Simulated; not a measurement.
Method: DFT PBE, scalar-relativistic, plane waves, PAW. All cells share a 420 eV cutoff and Γ-centred k meshes spaced at most about 0.3 Å⁻¹ (about 0.25 or finer for metals, 2π included). No spin polarisation.

All energies are static (0 K, no zero-point motion).

Question: Order these relaxed structures of TiSb₂Se₂ by energy, lowest first, with the energy over the lowest of them.
A.

Space group I4/mmm (No. 139). a = 3.689 Å, b = 3.689 Å, c = 19.176 Å, α = 90.00°, β = 90.00°, γ = 90.00°
```tsv
atom	site	symmetry	x	y	z
Ti	2a	4/mmm	0.0000	0.0000	0.0000
Sb	4e	4mm	0.0000	0.0000	0.4243
Se	4d	-4m2	0.0000	0.5000	0.2500
```

B.

Space group P6/mmm (No. 191). a = 5.153 Å, b = 5.153 Å, c = 8.183 Å, α = 90.00°, β = 90.00°, γ = 120.00°
```tsv
atom	site	symmetry	x	y	z
Ti	1b	6/mmm	0.0000	0.0000	0.5000
Sb	2d	-6m2	0.3333	0.6667	0.5000
Se	2e	6mm	0.0000	0.0000	0.2091
```

C.

Space group P-3m1 (No. 164). a = 3.743 Å, b = 3.743 Å, c = 11.083 Å, α = 90.00°, β = 90.00°, γ = 120.00°
```tsv
atom	site	symmetry	x	y	z
Ti	1a	-3m.	0.0000	0.0000	0.0000
Sb	2d	3m.	0.3333	0.6667	0.5846
Se	2d	3m.	0.3333	0.6667	0.1330
```

D.

Space group P4/mmm (No. 123). a = 5.271 Å, b = 5.271 Å, c = 8.397 Å, α = 90.00°, β = 90.00°, γ = 90.00°
| atom | site | symmetry | x | y | z |
| --- | --- | --- | --- | --- | --- |
| Ti | 1a | 4/mmm | 0.0000 | 0.0000 | 0.0000 |
| Sb | 2f | mmm. | 0.5000 | 0.0000 | 0.0000 |
| Se | 2g | 4mm | 0.0000 | 0.0000 | 0.7152 |

Answer: C (0 meV/atom), A (594 meV/atom), B (716 meV/atom), D (734 meV/atom). Counting Sb or Se atoms around Ti (for each partner element, those within 1.25 times its shortest distance or 1.15 times the sum of covalent radii, where it is the nearest in units of that sum or under 1.3; a plus sign parts groups by distance over the sum of covalent radii): C has Ti 6; A has Ti 8; B has Ti 2+6; D has Ti 6. C holds Sb–Sb nets (shortest 2.86 Å); A holds Sb–Sb pairs (shortest 2.90 Å) and Se–Se nets (shortest 2.61 Å); B holds Sb–Sb nets (shortest 2.97 Å) (bonds between like non-metal atoms; other contacts aren't counted). All come from invented guesses.

The k mesh leaves some 4 meV/atom of noise in the energy of each metallic cell. Weakly bound directions are ill-defined at this level, which has no dispersion term (P-3m1, I4/mmm, P6/mmm, P4/mmm), and this can change margins and order among such cells. Spin–orbit coupling, which can matter for Sb, is left out. Cells relaxed within their symmetry can be saddle points. Some structure types and database cells were kept out of the candidates from the start, so a known form may be missing.
